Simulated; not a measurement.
All numbers below come from DFT PBE, scalar-relativistic, plane waves, PAW. All cells share a 420 eV cutoff and Γ-centred k meshes spaced at most about 0.3 Å⁻¹ (about 0.25 or finer for metals, 2π included). No spin polarisation.

All energies are static (0 K, no zero-point motion).

**Question.** Order these relaxed structures of Sc3I by energy, lowest first, with the energy over the lowest of them.
A. Space group I4/mmm (No. 139), tetragonal, a = 4.408 Å, c = 9.954 Å. Around Sc on a site of symmetry 4/mmm lie 4 I at 3.12 Å and 8 Sc at 3.32 Å; Sc on a site of symmetry -4m2 has 4 Sc at 3.12 Å, 4 I at 3.32 Å and 4 Sc at 3.32 Å; I is surrounded by 4 Sc at 3.12 Å and 8 Sc at 3.32 Å.
B. Space group Pm-3m (No. 221), cubic, a = 4.569 Å. Sc is surrounded by 4 I at 3.23 Å and 8 Sc at 3.23 Å; I is surrounded by 12 Sc at 3.23 Å.
C. Space group R-3m (No. 166), trigonal, a = 6.151 Å, c = 14.686 Å. Sc is surrounded by 2 I at 3.02 Å and 4 Sc at 3.08 Å; I has 6 Sc at 3.02 Å.

**Answer.** A (0 meV/atom), B (82 meV/atom), C (748 meV/atom). Counting Sc atoms around I (those within 1.25 times the shortest such distance or 1.15 times the sum of covalent radii): A has I 12; B has I 12; C has I 6. All come from invented guesses.

These runs have no spin–orbit coupling, which can matter for I. Cells relaxed within their symmetry can be saddle points. Some types were kept out of the candidates beforehand, so the set may lack a known form.
